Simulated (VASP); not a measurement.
**SnGe in VASP 6.6.1, single-point calculation**

INCAR

```
ISIF = 2
EDIFF = 1E-7
NELM = 78
NSW = 0
SIGMA = 0.02
METAGGA = RTPSS
ENCUT = 520
PREC = Accurate
LASPH = .TRUE.
IBRION = -1
LWAVE = .FALSE.
NBANDS = 21
LREAL = .FALSE.
LCHARG = .FALSE.
ISMEAR = -1
```

KPOINTS

```
KPOINTS created by Atomic Simulation Environment
0
Monkhorst-Pack
8 8 8
0 0 0
```

POSCAR

```
Sn Ge
 1.0000000000000000
     0.0000000000000000    3.0655891990000002    3.0655891990000002
     3.1351780738000001    0.0000000000000000    3.0655891990000002
     3.1351780738000001    3.0655891990000002    0.0000000000000000
 Sn  Ge
   1   1
Cartesian
  0.0000000000000000  0.0000000000000000  0.0000000000000000
  1.5675890369000001  1.5327945994999999  1.5327945994999999
```

The recommended PBE PAW datasets give the neutral cell 28 valence electrons.

Command

```
mpirun -np 1 vasp_std
```

Problem. Predict the outcome of this run.

Solution. It converged. Results: gap between bands v and c on the k mesh -0.06 eV (bands overlap: a metal); least direct gap on the k mesh 0.38 eV; pressure -2.9 GPa. Band v is the last that the valence electrons fill when counted band by band, and c is the next.

OSZICAR

```
N       E                     dE             d eps       ncg     rms          rms(c)
DAV:   1     0.243080719933E+03    0.24308E+03   -0.14795E+04  6478   0.280E+03
DAV:   2     0.484266869941E+02   -0.19465E+03   -0.18927E+03  6221   0.601E+02
DAV:   3     0.127664607157E+02   -0.35660E+02   -0.35393E+02  7123   0.181E+02
DAV:   4     0.111988573848E+02   -0.15676E+01   -0.15665E+01  7130   0.436E+01
DAV:   5     0.111669229467E+02   -0.31934E-01   -0.31933E-01  7402   0.690E+00    0.897E+00
DAV:   6     0.157037035973E+02    0.45368E+01   -0.12463E+01  7373   0.527E+01    0.221E+00
DAV:   7     0.157231889661E+02    0.19485E-01   -0.41157E-01  7922   0.823E+00    0.130E+00
DAV:   8     0.157240228208E+02    0.83385E-03   -0.30194E-02  6448   0.146E+00    0.496E-01
DAV:   9     0.157216450635E+02   -0.23778E-02   -0.47195E-03  7118   0.753E-01    0.103E-01
DAV:  10     0.157212360560E+02   -0.40901E-03   -0.66188E-04  7607   0.280E-01    0.303E-02
DAV:  11     0.157211123182E+02   -0.12374E-03   -0.17664E-04  6938   0.143E-01    0.106E-02
DAV:  12     0.157210832375E+02   -0.29081E-04   -0.49120E-05  7126   0.422E-02    0.472E-03
DAV:  13     0.157210809135E+02   -0.23239E-05   -0.78475E-06  6983   0.325E-02    0.138E-03
DAV:  14     0.157210811240E+02    0.21053E-06   -0.32872E-07  5516   0.609E-03    0.586E-04
DAV:  15     0.157210810315E+02   -0.92514E-07   -0.80656E-08  5722   0.277E-03
   1 F= 0.15721081E+02 E0= 0.15721168E+02  d E =-.173018E-03
```

Standard output (part)

```
POSCAR found type information on POSCAR SnGe
 POSCAR found :  2 types and       2 ions
 LDA part: xc-table for (None), standard interpolation
 POSCAR, INCAR and KPOINTS ok, starting setup
 WAVECAR not read
 entering main loop
```

The shifted mesh misses Γ, so a band edge there is missed.

On sound settings PBE gives a gap of -0.16 eV on its mesh and a pressure of 0.8 GPa for the intended cell.

Time and hardware: the VASP run behind this (2 atoms in its input) took 4.8 min (wall time) on one MPI rank of Intel Xeon 6975P-C. The host was shared with other jobs, which can slow a run.
